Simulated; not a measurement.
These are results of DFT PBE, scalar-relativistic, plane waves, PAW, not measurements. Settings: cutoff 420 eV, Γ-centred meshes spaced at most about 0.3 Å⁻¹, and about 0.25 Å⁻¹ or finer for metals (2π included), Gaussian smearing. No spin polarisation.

All energies are static (0 K, no zero-point motion).

Two forms of Rb2ZrH4 were relaxed alike.

1. Space group P-4m2 (No. 115), tetragonal, a = 3.779 Å, c = 11.181 Å. Rb has 6 H at 2.84–3.00 Å, 4 Rb at 3.78 Å and 4 Zr at 4.01 Å; Zr is surrounded by 6 H at 2.00–2.04 Å, 4 Zr at 3.78 Å and 8 Rb at 4.01 Å; around H on its first site lie 2 Zr at 2.00 Å, 2 H at 2.34 Å, 4 H at 2.98 Å and 2 Rb at 3.00 Å; H on its second site has 1 Zr at 2.04 Å, 2 H at 2.34 Å and 4 Rb at 2.84 Å.

2. Space group R-3m (No. 166), trigonal, a = 3.711 Å, c = 34.970 Å. Rb is surrounded by 3 H at 2.58 Å, 6 Rb at 3.71 Å, 4 H at 3.74–3.82 Å and 3 Zr at 4.06 Å; around Zr lie 2 H at 2.00 Å, 6 H at 2.16 Å, 6 Zr at 3.71 Å and 6 Rb at 4.06 Å; around H on its first site lie 1 Zr at 2.00 Å and 3 Rb at 2.58 Å; around H on its second site lie 3 Zr at 2.16 Å and 3 H at 2.22 Å.

Problem. Which is lower in energy, and by how much?

Solution. Cell 2 is lower, by 10 meV/atom. Cell 1 has space group P-4m2 (No. 115), 22.8 Å³/atom and no gap on its mesh; cell 2 has space group R-3m (No. 166), 19.9 Å³/atom and no gap. Counting H atoms around Rb and Zr (those within 1.25 times the shortest such distance or 1.15 times the sum of covalent radii), cell 1 has Rb 6, Zr 6 and cell 2 has Rb 3, Zr 8. The denser one is the lower, and pressure would at first widen the difference. Both come from invented guesses.

For metals, differences of a few meV/atom aren't resolved. With hydrogen, zero-point motion can shift such differences by 10 meV/atom or more. Cells relaxed within their symmetry can be saddle points.
